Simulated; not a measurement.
Relaxing chromium (beta-Sn type)

The calculation used DFT, PBE, plane waves (420 eV) with PAW, scalar-relativistic.

k-point mesh 14×14×10, Fermi-Dirac smearing 0.05 eV, starting moments 1.50, -1.50 μB. Cell and atoms relax.

Starting structure:

```yaml
crystal:
  lattice:
    - [-2.25922, 2.25922, 1.23354]
    - [2.25922, -2.25922, 1.23354]
    - [2.25922, 2.25922, -1.23354]
  atoms:
    - { symbol: Cr, position: [0.00000, 0.00000, 0.00000] }
    - { symbol: Cr, position: [0.75000, 0.25000, 0.50000] }
```

Q: What cell does the relaxation end in?

A: Fddd with a = 2.389 Å, b = 4.900 Å, c = 8.041 Å; 11.77 Å³ per atom against 12.59 at the start (-6.5 %).

The cell has left the beta-Sn structure type; it ends in Fddd.

Q: How much energy does the relaxation gain?

A: 542.9 meV per atom.

The k-point mesh keeps fewer symmetry operations than the starting structure has, so the cell can leave it.

Q: Which magnetic state does it end in?

A: non-magnetic.

Run time: a run of the PBE relaxation behind this (2 atoms in its input) needed 27 min on one thread of Intel Xeon Platinum 8259CL (Skylake/Cascade Lake). The host was shared, so the time is rough. The program was a development build.
